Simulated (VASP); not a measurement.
# BBrCl₂: polarisability of a molecule

BBrCl₂, molecule in box, 4 atoms in the cell. LDA; PAW potentials Cl, B, Br (LDA set).

Vacuum between images (Å): 13; Field step (eV/Å): 0.02; Starting geometry: molecule relaxed first with the same functional.

## Input

INCAR.step1:
```
PREC = Accurate
ENCUT = 480
EDIFF = 1E-8
ISMEAR = 0
SIGMA = 0.01
LREAL = False
LASPH = True
ALGO = Normal
NELM = 120
LWAVE = False
LCHARG = False
GGA = CA
ISYM = 0
LDIPOL = True
IDIPOL = 1
DIPOL = 0.5 0.5 0.5
EFIELD = -0.02
```

INCAR.step2, as INCAR.step1 but for:
```
- EFIELD = -0.02
+ EFIELD = 0.02
```

INCAR.step3, as INCAR.step2 but for:
```
- IDIPOL = 1
- EFIELD = 0.02
+ IDIPOL = 2
+ EFIELD = -0.02
```

INCAR.step4, as INCAR.step3 but for:
```
- EFIELD = -0.02
+ EFIELD = 0.02
```

INCAR.step5, as INCAR.step4 but for:
```
- IDIPOL = 2
- EFIELD = 0.02
+ IDIPOL = 3
+ EFIELD = -0.02
```

INCAR.step6, as INCAR.step5 but for:
```
- EFIELD = -0.02
+ EFIELD = 0.02
```

KPOINTS:
```
Automatic mesh
0
Gamma
  1 1 1
  0 0 0
```

POSCAR:
```
BBrCl2
1.0
   15.6800000000      0.0000000000      0.0000000000
    0.0000000000     15.6800000000      0.0000000000
    0.0000000000      0.0000000000     15.6800000000
Cl B Br
2 1 1
Direct
    0.5504054377      0.5640310933      0.5855318791
    0.5416693562      0.4153597881      0.4665795011
    0.5159022909      0.5193554739      0.4911961393
    0.4495945623      0.5846402119      0.4144681209
```

Commands (each step's output is kept before the next begins):
```
cat potpaw_LDA.64/Cl/POTCAR potpaw_LDA.64/B/POTCAR potpaw_LDA.64/Br/POTCAR > POTCAR
cp INCAR.step1 INCAR
mpirun -np 4 vasp_gam > vasp.out
rm WAVECAR CHG
cp INCAR.step2 INCAR
mpirun -np 4 vasp_gam > vasp.out
rm WAVECAR CHG
cp INCAR.step3 INCAR
mpirun -np 4 vasp_gam > vasp.out
rm WAVECAR CHG
cp INCAR.step4 INCAR
mpirun -np 4 vasp_gam > vasp.out
rm WAVECAR CHG
cp INCAR.step5 INCAR
mpirun -np 4 vasp_gam > vasp.out
rm WAVECAR CHG
cp INCAR.step6 INCAR
mpirun -np 4 vasp_gam > vasp.out
```

## Result

- Mean polarisability (Å³): 9.59
- Along x, y and z of the box (Å³): 8.34, 10.34, 10.09

VASP 6.6.1 took 268 s on 4 cores (Intel Xeon 6975P-C (Granite Rapids)), a shared host.
